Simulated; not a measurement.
BaSrTi₂O₆ on the sites of the cubic perovskite structure (relaxed group P4/mmm) at its r2SCAN geometry, run at 3 levels of theory. (Calculated; non-magnetic; the phase may be known or hypothetical.)

The PBE+SOC input:
```yaml
crystal:
  lattice:
    - [3.9513020058, 0.0, 0.0]
    - [0.0, 3.9513020058, 0.0]
    - [0.0, 0.0, 7.8992839027]
  atoms:
    - { symbol: Sr, position: [0.0, 0.0, 0.0] }
    - { symbol: Ti, position: [0.5, 0.5, 0.2449527192] }
    - { symbol: O, position: [0.0, 0.5, 0.2416949458] }
    - { symbol: O, position: [0.5, 0.0, 0.2416949458] }
    - { symbol: O, position: [0.5, 0.5, 0.0] }
    - { symbol: Ba, position: [0.0, 0.0, 0.5] }
    - { symbol: Ti, position: [0.5, 0.5, 0.7550472808] }
    - { symbol: O, position: [0.0, 0.5, 0.7583050542] }
    - { symbol: O, position: [0.5, 0.0, 0.7583050542] }
    - { symbol: O, position: [0.5, 0.5, 0.5] }
kpoints:
  mp_grid: { grid: [6, 6, 4] }
  band_path:
    path:
      - [0.0, 0.0, 0.0]
      - [0.0, 0.5, 0.0]
      - [0.5, 0.5, 0.0]
      - [0.0, 0.0, 0.5]
      - [0.0, 0.5, 0.5]
      - [0.5, 0.5, 0.5]
    npoints: 1
hamiltonian:
  xc: pbe
scf:
  occupations: { method: fixed }
  n_extra_bands: 12
magnetization:
  noncollinear: true
  spin_orbit: true
output:
  forces: true
  stress: true
  eigenvalues: true
```

Main results, then, where recorded, the levels near the gap in eV from the Fermi energy (columns number the bands from 0), one row a point of the path (Γ, X, M, Z, R, A):
```
Crystal: 10 atoms, lattice volume = 123.330 Å³
Symmetry: 16 space group operations + 16 with time reversal
Magnetic group: BNS 123.340 (UNI 1000)
```
```
Basis set: ecut = 420 eV, 2435 PW (Γ)
Bands: 92, of which v1, the nominal top of the filled ones, is band 80 counted from 1 (79 counted from 0)
k-points: 30 of 144
Free energy (F): -17919.539883 eV
Fermi energy:    10.201751 eV
--- Forces (eV/Å), atoms counted from 1 ---
  atom   1  Sr      0.00000      0.00000      0.00000
  atom   2  Ti      0.00000      0.00000      0.04932
  atom   3  O       0.00000      0.00000      0.01360
  atom   4  O       0.00000      0.00000      0.01360
  atom   5  O       0.00000      0.00000      0.00000
  atom   6  Ba      0.00000      0.00000      0.00000
  atom   7  Ti      0.00000      0.00000    -0.04932
  atom   8  O       0.00000      0.00000    -0.01360
  atom   9  O       0.00000      0.00000    -0.01360
  atom  10  O       0.00000      0.00000      0.00000
--- Stress (GPa, compression-positive) ---
        3.612716       0.000000       0.000000
        0.000000       3.612716       0.000000
        0.000000       0.000000       3.624522
  P = ⅓ Tr σ = 3.6167 GPa (36.167 kbar)
```
```tsv
band_70	band_71	band_72	band_73	band_74	band_75	band_76	band_77	band_78	band_79	band_80	band_81	band_82	band_83	band_84	band_85
-0.724	-0.724	-0.688	-0.688	-0.302	-0.302	-0.208	-0.208	-0.197	-0.197	1.835	1.835	1.835	1.835	1.865	1.865
-1.236	-1.236	-1.123	-1.123	-0.721	-0.721	-0.685	-0.685	-0.075	-0.075	1.990	1.990	3.653	3.653	3.675	3.675
-0.938	-0.938	-0.077	-0.077	-0.021	-0.021	-0.004	-0.004	0.000	0.000	3.668	3.668	3.687	3.687	4.121	4.121
-1.434	-1.434	-0.559	-0.559	-0.530	-0.530	-0.520	-0.520	-0.465	-0.465	1.905	1.905	1.929	1.929	2.774	2.774
-1.352	-1.352	-1.234	-1.234	-1.146	-1.146	-0.670	-0.670	-0.466	-0.466	2.851	2.851	2.970	2.970	3.668	3.668
-0.618	-0.618	-0.539	-0.539	-0.497	-0.497	-0.058	-0.058	-0.024	-0.024	3.963	3.963	3.964	3.964	3.972	3.972
```

PBE+SOC gives an indirect gap of 1.84 eV, from M to Γ; the least direct gap is 2.03 eV at Γ.

Problem. Another run on the same cell gave
```
Basis set: ecut = 420 eV, 2435 PW (Γ)
Bands: 46, of which v1, the nominal top of the filled ones, is band 40 counted from 1 (39 counted from 0)
k-points: 12 of 32
hybrid outer 1: dexx = +6.580e-2 eV, tail = 2.30e-4 eV
hybrid outer 2: dexx = +7.614e-6 eV, tail = 9.75e-8 eV, Δε = 3.84e-3 eV, ΔF = 6.22e-3 eV/Å
hybrid outer 3: dexx = +1.391e-8 eV, tail = 3.67e-9 eV, Δε = 1.81e-4 eV, ΔF = 2.85e-4 eV/Å
Free energy (F): -17919.612646 eV
Fermi energy:    9.177846 eV
--- Forces (eV/Å), atoms counted from 1 ---
  atom   1  Sr      0.00000      0.00000      0.00000
  atom   2  Ti      0.00000      0.00000    -0.04538
  atom   3  O       0.00000      0.00000      0.02896
  atom   4  O       0.00000      0.00000      0.02896
  atom   5  O       0.00000      0.00000      0.00000
  atom   6  Ba      0.00000      0.00000      0.00000
  atom   7  Ti      0.00000      0.00000      0.04538
  atom   8  O       0.00000      0.00000    -0.02896
  atom   9  O       0.00000      0.00000    -0.02896
  atom  10  O       0.00000      0.00000      0.00000
--- Stress (GPa, compression-positive) ---
       -2.042644       0.000000       0.000000
        0.000000      -2.042644       0.000000
        0.000000       0.000000      -2.033192
  P = ⅓ Tr σ = -2.0395 GPa (-20.395 kbar)
```
```tsv
band_35	band_36	band_37	band_38	band_39	band_40	band_41	band_42
-0.765	-0.765	-0.249	-0.234	-0.234	3.259	3.259	3.261
-1.307	-1.233	-0.763	-0.761	-0.071	3.423	5.269	5.274
-1.079	-0.074	-0.005	-0.005	0.000	5.289	5.289	5.843
-1.534	-0.576	-0.576	-0.517	-0.517	3.331	3.354	4.266
-1.475	-1.336	-1.225	-0.711	-0.487	4.347	4.481	5.281
-0.658	-0.550	-0.550	-0.053	-0.021	5.629	5.629	5.638
```
Which level of theory and mesh gave it?

Solution. It is HSE06, judged by the exchange loop and the size of the gap (a near hybrid could fit too), on 4×4×2; the blocks that differ from the first input, but for the band path:
```yaml
kpoints:
  mp_grid: { grid: [4, 4, 2] }
hamiltonian:
  xc: hse06
scf:
  occupations: { method: fixed }
  n_extra_bands: 6
```
(magnetization left out)
HSE06 gives an indirect gap of 3.26 eV, from M to Γ; the least direct gap is 3.49 eV at Γ. The mean pressure at these positions is -2.0 GPa, compression counted positive. The stress of a hybrid is loosely converged here.

Problem. Another run on the same cell gave
```
Basis set: ecut = 420 eV, 2435 PW (Γ)
Bands: 46, of which v1, the nominal top of the filled ones, is band 40 counted from 1 (39 counted from 0)
k-points: 12 of 32
hybrid outer 1: dexx = +8.793e-2 eV, tail = 2.42e-4 eV
hybrid outer 2: dexx = +7.988e-6 eV, tail = 1.17e-7 eV, Δε = 4.29e-3 eV, ΔF = 5.15e-3 eV/Å
hybrid outer 3: dexx = +1.780e-8 eV, tail = 2.48e-9 eV, Δε = 1.83e-4 eV, ΔF = 2.10e-4 eV/Å
Free energy (F): -17919.423440 eV
Fermi energy:    8.785279 eV
--- Forces (eV/Å), atoms counted from 1 ---
  atom   1  Sr      0.00000      0.00000      0.00000
  atom   2  Ti      0.00000      0.00000    -0.05038
  atom   3  O       0.00000      0.00000      0.02819
  atom   4  O       0.00000      0.00000      0.02819
  atom   5  O       0.00000      0.00000      0.00000
  atom   6  Ba      0.00000      0.00000      0.00000
  atom   7  Ti      0.00000      0.00000      0.05038
  atom   8  O       0.00000      0.00000    -0.02819
  atom   9  O       0.00000      0.00000    -0.02819
  atom  10  O       0.00000      0.00000      0.00000
--- Stress (GPa, compression-positive) ---
       -2.132670       0.000000       0.000000
        0.000000      -2.132670       0.000000
        0.000000       0.000000      -2.128178
  P = ⅓ Tr σ = -2.1312 GPa (-21.312 kbar)
```
```tsv
band_35	band_36	band_37	band_38	band_39	band_40	band_41	band_42
-0.756	-0.756	-0.235	-0.220	-0.220	4.004	4.004	4.006
-1.310	-1.236	-0.754	-0.752	-0.075	4.171	6.047	6.052
-1.080	-0.078	-0.005	-0.005	0.000	6.066	6.066	6.620
-1.543	-0.565	-0.565	-0.507	-0.507	4.077	4.101	5.028
-1.475	-1.336	-1.225	-0.716	-0.492	5.110	5.246	6.058
-0.663	-0.551	-0.551	-0.056	-0.022	6.408	6.408	6.415
```
Which level of theory and mesh gave it?

Solution. It is PBE0, judged by the exchange loop and the size of the gap (a near hybrid could fit too), on 4×4×2; the blocks that differ from the first input, but for the band path:
```yaml
kpoints:
  mp_grid: { grid: [4, 4, 2] }
hamiltonian:
  xc: pbe0
scf:
  occupations: { method: fixed }
  n_extra_bands: 6
```
(magnetization left out)
The PBE0 gap is indirect, 4.00 eV (M to Γ), below the direct gap of 4.22 eV at Γ. The mean pressure at these positions is -2.1 GPa, compression counted positive. (The program warns that its thresholds are loose for a hybrid's stress.)

The hybrids run on coarser meshes, which limits their stresses and small splittings of levels.

Totals of different functionals, or with and without spin-orbit coupling, can't be compared.

Only the levels marked +SOC include spin-orbit coupling.

The meshes of the hybrids are coarse, so their gaps aren't converged to the digits shown.

Timing: 6 timed runs behind this (inputs of 10 atoms) took 7.3 to 44 s of wall time each (median 33 s), on 2 threads of AMD EPYC 7R13 (Zen 3), plus one NVIDIA H100 GPU for 3 of the runs. For example: PBE band structure, 9 s on 2 threads; PBE relaxation, 31 s on 2 threads; HSE06 single point, 35 s on one NVIDIA H100 GPU, with 2 threads; r2SCAN relaxation, 43 s on 2 threads; PBE0 single point, 44 s on one NVIDIA H100 GPU, with 2 threads. Each time covers all that its run computed. The hosts were shared, and the program was a development build.
